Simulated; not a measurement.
Method: DFT PBE, scalar-relativistic, plane waves, PAW. All cells share a 420 eV cutoff and Γ-centred k meshes spaced at most about 0.3 Å⁻¹ (about 0.25 or finer for metals, 2π included). No spin polarisation.

These are static total energies at zero pressure.

Compare these two cells of CaB₃, each relaxed at this level.

1.

```
CELL_PARAMETERS angstrom
5.56232 0.00000 0.00000
-2.78116 4.81711 0.00000
0.00000 0.00000 3.38267
ATOMIC_POSITIONS crystal
Ca 0.33333 0.66667 0.25000
Ca 0.66667 0.33333 0.75000
B 0.89475 0.78949 0.25000
B 0.10525 0.89475 0.75000
B 0.21051 0.10525 0.25000
B 0.10525 0.21051 0.75000
B 0.89475 0.10525 0.25000
B 0.78949 0.89475 0.75000
```

2.

```
CELL_PARAMETERS angstrom
4.89931 0.00000 0.00000
-2.44966 4.24293 0.00000
0.00000 0.00000 4.85062
ATOMIC_POSITIONS crystal
Ca 0.33333 0.66667 0.00000
Ca 0.66667 0.33333 0.00000
B 0.79632 0.20368 0.50000
B 0.79632 0.59263 0.50000
B 0.40737 0.20368 0.50000
B 0.20368 0.79632 0.50000
B 0.20368 0.40737 0.50000
B 0.59263 0.79632 0.50000
```

Question: Which is lower in energy, and by how much?

Answer: Cell 1 is lower, by 0.33 eV/atom. Cell 1 has space group P6_3/mmc (No. 194), 11.3 Å³/atom and no gap on its mesh; cell 2 has space group P6/mmm (No. 191), 12.6 Å³/atom and no gap. Counting B atoms around Ca (those within 1.25 times the shortest such distance or 1.15 times the sum of covalent radii), cell 1 has Ca 12 and cell 2 has Ca 6. Cell 1 holds B–B chains (shortest 1.76 Å); cell 2 holds B–B nets (shortest 1.73 Å). The denser one is the lower, and pressure would at first widen the difference. Even the lower one lies +0.22 eV/atom against the reference forms of the elements (uncorrected), so neither is stable at this level. Both come from invented guesses. The lowest form computed isn't among them: it has space group Immm (No. 71), 13.2 Å³/atom and lies 53 meV/atom below the best shown.

Cells relaxed within their symmetry can be saddle points. Some candidate types were left out of the draw beforehand, so a known form may be missing.
